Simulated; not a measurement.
```xyz
4
Lattice="1.4274 0.8241 4.4744 -1.4274 0.8241 4.4744 0.0000 -1.6482 4.4744" Properties=species:S:1:pos:R:3 pbc="T T T"
Rh    0.0000    0.0000    0.0000
Li    0.0000    0.0000    6.7116
O     0.0000    0.0000    3.3558
O     0.0000    0.0000   10.0675
```

PBE, hard PAW set made for 700 eV, wave cutoff 700 eV, 4×4×4 mesh, fixed fractional positions. The pressure is 45.0 GPa and the gap on the mesh 1.64 eV.

(1) The cell is scaled evenly to 1.128 times its volume. What pressure and gap follow, and what mean bulk modulus do the two pressures imply?

## Answers

(1) 8.9 GPa, gap 1.32 eV; B = −ΔP/Δln V ≈ 301 GPa over this range.

The cell is a model at fixed atoms and needn't be the relaxed known crystal. Spin-orbit coupling is left out. The mesh is coarse, so these values aren't converged. With atoms and shape clamped, B can be far stiffer than that of a relaxed cell.
